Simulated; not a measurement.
An input:

```yaml
crystal:
  lattice:
    - [0.0, 1.9647098868, 1.9647098868]
    - [1.9647098868, 0.0, 1.9647098868]
    - [1.9647098868, 1.9647098868, 0.0]
  atoms:
    - { symbol: Pd, position: [0.0, 0.0, 0.0], spin: 0.312 }
hamiltonian:
  xc: pbesol
  pseudopotentials:
    kind: paw
    paw:
      Pd: "pseudopotentials/Pd.paw"
basis:
  ecutwfc: 420
  fft_grid_basis: typed
kpoints:
  mp_grid: { grid: [23, 23, 23], shift: [0, 0, 0] }
magnetization:
  spin_polarized: true
scf:
  occupations: { method: fermi_dirac, width: 0.05 }
output:
  stress: true
```

Terminal output

```
Warning: the record states the generating functional pbe (its physics header spells it `PBE`), which answers neither for hamiltonian.xc's functional nor for the pbesol family's — results may be inconsistent (PPs are generated against a specific XC)
Engine: dft, x86_64-unknown-linux-gnu
Pseudopotentials: kind: paw
Pseudopotential: Pd, paw, valence charge 18, recommended cutoff 420 eV (normal) 
Functional definition: PBEsol
  exchange = pbesol_x
  correlation = pbesol_c
Crystal: 1 atoms, lattice volume = 15.168 Å³
Basis set: ecut = 420 eV, 307 PW (Γ)
Bands: 14, of which v1, the nominal top of the filled ones, is band 9 counted from 1 (8 counted from 0)
Symmetry: 48 space group operations
Space group: Fm-3m (ITA 225), of the structure as read, at distance tolerance 2.5e-5 Å
Magnetic group: BNS 225.116 (UNI 1618), of the structure as read, at distance tolerance 2.5e-5 Å
k-points: 364 of 12167
Non-local potential: Pd, projectors of the file, l = 0: 2, l = 1: 2, l = 2: 2, l = 3: 1
PAW form: soft (Blöchl's): semilocal exchange-correlation on the pseudo side does not see the compensation charge
PAW frozen core: Pd, regenerated for the run's functional, and the local potential with it (the file was generated under x = pbe(κ = 0.804, μ = 0.2195149727645171), c = pbe(β = 0.06672455060314922))
PAW one-centre angular grid: Pd, 590 points (default); XC on 64 Gauss nodes
Initial density: superposition of atomic densities (chi_scale 0.1, normalization cell)
Starting moments: Σ|m| = 0.312 μB on 1 of 1 site
Initial wavefunctions: pseudopotential atomic-orbital guess
Functional: x = pbesol(κ = 0.804, μ = 0.12345679012345678), c = pbesol(β = 0.046)
SCF iter   1: F=—  HF=-6907.797722 eV  |F-HF|=—  |Δ(HF+E_count)|=         —  Δρ=8.78e-2 (↑8.78e-2 ↓7.99e-2)  dr2=4.29e0  dr2_m=5.79e-3  M=0.230 μB ∫|m|=0.234 μB  β_m=0.30  ethr=3.10e-3  ⟨swp⟩=5.4  Hψ=53836  notcnv=0
SCF iter   2: F=—  HF=-6907.022689 eV  |F-HF|=—  |Δ(HF+E_count)|=   7.75e-1  Δρ=5.09e-2 (↑5.09e-2 ↓4.61e-2)  dr2=1.44e0  dr2_m=3.41e-3  M=0.218 μB ∫|m|=0.226 μB  β_m=0.30  ethr=3.10e-3  ⟨swp⟩=2.6  Hψ=22995  notcnv=0  defer=361
spin-set hold released at iteration 2 (site moments show no strong build): the magnetisation degrees of freedom join the quasi-Newton model from the next iteration; the mixer history was kept
SCF iter   3: F=—  HF=-6906.641408 eV  |F-HF|=—  |Δ(HF+E_count)|=   3.81e-1  Δρ=1.57e-2 (↑1.26e-2 ↓1.57e-2)  dr2=4.55e-2  dr2_m=1.17e-3  M=0.225 μB ∫|m|=0.234 μB  β_m=0.30  ethr=3.10e-3  ⟨swp⟩=2.1  Hψ=17325  notcnv=0  defer=361
SCF iter   4: F=—  HF=-6906.639334 eV  |F-HF|=—  |Δ(HF+E_count)|=   2.07e-3  Δρ=4.43e-3 (↑4.43e-3 ↓2.63e-3)  dr2=9.32e-4  dr2_m=1.55e-3  M=0.235 μB ∫|m|=0.243 μB  β_m=0.65  ethr=2.53e-4  ⟨swp⟩=2.0  Hψ=25045  notcnv=0  defer=412
SCF iter   5: F=—  HF=-6906.640482 eV  |F-HF|=—  |Δ(HF+E_count)|=   1.15e-3  Δρ=2.02e-3 (↑1.48e-3 ↓2.02e-3)  dr2=1.08e-4  dr2_m=3.91e-4  M=0.226 μB ∫|m|=0.237 μB  β_m=0.82  ethr=5.18e-6  ⟨swp⟩=2.4  Hψ=14879  notcnv=0  defer=412
SCF iter   6: F=—  HF=-6906.640779 eV  |F-HF|=—  |Δ(HF+E_count)|=   2.97e-4  Δρ=8.57e-4 (↑8.57e-4 ↓6.51e-4)  dr2=8.25e-6  dr2_m=7.82e-5  M=0.214 μB ∫|m|=0.227 μB  β_m=0.91  ethr=6.00e-7  ⟨swp⟩=2.1  Hψ=14502  notcnv=0  defer=412
SCF iter   7: F=—  HF=-6906.640855 eV  |F-HF|=—  |Δ(HF+E_count)|=   7.59e-5  Δρ=5.39e-4 (↑3.08e-4 ↓5.39e-4)  dr2=1.04e-5  dr2_m=2.40e-5  M=0.196 μB ∫|m|=0.208 μB  β_m=0.96  ethr=4.58e-8  ⟨swp⟩=2.0  Hψ=16239  notcnv=0  defer=412
SCF iter   8: F=—  HF=-6906.640923 eV  |F-HF|=—  |Δ(HF+E_count)|=   6.75e-5  Δρ=1.66e-4 (↑1.66e-4 ↓1.47e-4)  dr2=1.93e-7  dr2_m=3.30e-6  M=0.157 μB ∫|m|=0.166 μB  β_m=0.98  ethr=4.58e-8  ⟨swp⟩=2.0  Hψ=16499  notcnv=0  defer=412
SCF iter   9: F=—  HF=-6906.640937 eV  |F-HF|=—  |Δ(HF+E_count)|=   1.37e-5  Δρ=7.29e-5 (↑7.29e-5 ↓5.83e-5)  dr2=4.16e-8  dr2_m=5.90e-7  M=0.136 μB ∫|m|=0.144 μB  β_m=0.99  ethr=5.56e-10  ⟨swp⟩=5.0  Hψ=35727  notcnv=0
SCF iter  10: F=—  HF=-6906.640939 eV  |F-HF|=—  |Δ(HF+E_count)|=   2.97e-6  Δρ=2.86e-5 (↑2.79e-5 ↓2.86e-5)  dr2=1.85e-9  dr2_m=1.08e-7  M=0.125 μB ∫|m|=0.132 μB  β_m=0.99  ethr=2.31e-10  ⟨swp⟩=4.5  Hψ=33405  notcnv=0
SCF iter  11: F=—  HF=-6906.640940 eV  |F-HF|=—  |Δ(HF+E_count)|=   8.05e-7  Δρ=8.43e-6 (↑8.06e-6 ↓8.43e-6)  dr2=1.66e-10  dr2_m=9.22e-9  M=0.118 μB ∫|m|=0.124 μB  β_m=1.00  ethr=1.03e-11  ⟨swp⟩=4.0  Hψ=30781  notcnv=0
SCF iter  12: F=—  HF=-6906.640940 eV  |F-HF|=—  |Δ(HF+E_count)|=   8.18e-8  Δρ=2.33e-6 (↑2.20e-6 ↓2.33e-6)  dr2=1.69e-11  dr2_m=6.90e-10  M=0.115 μB ∫|m|=0.121 μB  β_m=1.00  ethr=1.00e-12  ⟨swp⟩=4.0  Hψ=29272  notcnv=0
SCF iter  13: F=-6906.640940 eV  HF=-6906.640940 eV  |F-HF|=3.64e-12  |Δ(HF+E_count)|=   6.75e-9  Δρ=2.97e-7 (↑2.85e-7 ↓2.97e-7)  dr2=3.04e-13  dr2_m=1.13e-11  M=0.114 μB ∫|m|=0.121 μB  ethr=1.00e-12  ⟨swp⟩=3.0  Hψ=26444  notcnv=0
SCF 1 converged in 13 iterations: F = -6906.640940 eV  dr2 = 3.04e-13
Initial density: read from a saved state, or passed on in memory by an earlier SCF of this step, an earlier step, the calling program or the single point that the run made first
Starting moments: Σ|m| = 0.312 μB on 1 of 1 site; this step starts from the density that it was given
Initial wavefunctions: those read from a saved state, or passed on in memory by an earlier step or the calling program
iter 1 solved again at ethr=1.00e-12 eV; its pass at ethr=5.56e-6 eV (dr2=3.04e-13 eV) is discarded
SCF iter   1: F=—  HF=-6906.640940 eV  |F-HF|=—  |Δ(HF+E_count)|=         —  Δρ=2.97e-7 (↑2.85e-7 ↓2.97e-7)  dr2=3.04e-13  dr2_m=1.13e-11  M=0.114 μB ∫|m|=0.121 μB  ethr=1.00e-12  ⟨swp⟩=1.0  Hψ=75485  notcnv=0
SCF iter   2: F=—  HF=-6906.640918 eV  |F-HF|=—  |Δ(HF+E_count)|=   2.25e-5  Δρ=1.03e-4 (↑1.03e-4 ↓9.05e-5)  dr2=2.40e-7  dr2_m=1.25e-6  M=-0.003 μB ∫|m|=0.003 μB  ethr=5.56e-6  ⟨swp⟩=1.0  Hψ=54792  notcnv=0
SCF iter   3: F=—  HF=-6906.640940 eV  |F-HF|=—  |Δ(HF+E_count)|=   2.19e-5  Δρ=2.18e-5 (↑2.18e-5 ↓2.10e-5)  dr2=1.90e-10  dr2_m=6.37e-8  M=0.123 μB ∫|m|=0.130 μB  ethr=5.56e-10  ⟨swp⟩=1.0  Hψ=23296  notcnv=0
SCF iter   4: F=—  HF=-6906.640940 eV  |F-HF|=—  |Δ(HF+E_count)|=   5.60e-7  Δρ=2.87e-6 (↑1.35e-6 ↓2.87e-6)  dr2=4.01e-10  dr2_m=5.86e-10  M=0.115 μB ∫|m|=0.121 μB  ethr=4.11e-10  ⟨swp⟩=1.0  Hψ=23296  notcnv=0
SCF iter   5: F=-6906.640940 eV  HF=-6906.640940 eV  |F-HF|=3.64e-12  |Δ(HF+E_count)|=   5.79e-9  Δρ=9.77e-8 (↑9.77e-8 ↓9.18e-8)  dr2=1.35e-12  dr2_m=4.08e-13  M=0.114 μB ∫|m|=0.120 μB  ethr=6.11e-12  ⟨swp⟩=1.0  Hψ=23311  notcnv=0
an SCF along what the orbitals of the run's state read of its open shells (or to have them read: on a GPU, or by another smearing), with the run's symmetry operations kept, reached no lower state that the run goes on to. This is no proof of a minimum
SCF converged after 13 iterations
Magnetization: 0.1141 μB (9.0570 up, 8.9430 down)
Absolute magnetization: 0.1205 μB (∫|ρ↑−ρ↓|, with the PAW one-centre terms)
Spin contamination: 0.0001 ħ² per cell (⟨S²⟩ above its minimum at these occupations)
Per-site moments (μB) at R_I (Å): [(0.11689738394478137, 1.1461392393169407)]
Free energy (F): -6906.640940 eV
Harris-Foulkes:  -6906.640940 eV  (|F-HF|=3.64e-12)
Internal energy: -6906.621295 eV  (E = F + TS)
E sigma→0 (E₀):  -6906.631118 eV
Entropy (-TS):   -0.019645 eV (-19.645 meV/atom)
Fermi energy:    18.917073 eV
--- Per-component energies (eV) ---
  E_band       = -150.734227
  E_kinetic    = 512.545042
  E_local      = -1787.243862  (includes V_loc(G=0)·N_el)
  E_nonlocal   = 219.264712
  E_hartree    = 722.391701
  E_xc         = -167.315214
  E_vxc        = -210.682662  (∫ρ·V_xc dr)
  E_paw        = -3684.713402  (= ΣΔE_a)
  E_vpaw       = -329.401040  (= ΣTr[D̂ρ^β])
  E_aug_tail   = 0.000185  (compensation charges beyond the density's cutoff)
  E_ewald      = -2721.852982
  E_core_change = 0.302524  (= ΣΔE_core)
  E_smearing   = -0.019645  (= −TS)
  E_closure    = 0.000000  (closes the sum)
  Σ components = -6906.640940   (vs F -6906.640940, Δ=0.00e0)
--- Stress (GPa, compression-positive) ---
       -7.545225      -0.000000      -0.000000
       -0.000000      -7.545225       0.000000
        0.000000       0.000000      -7.545225
  P = ⅓ Tr σ = -7.5452 GPa (-75.452 kbar)
```

A run of the PBEsol equation of state behind this took 14 s of wall time on 4 threads (processor not recorded). The program was a development build.
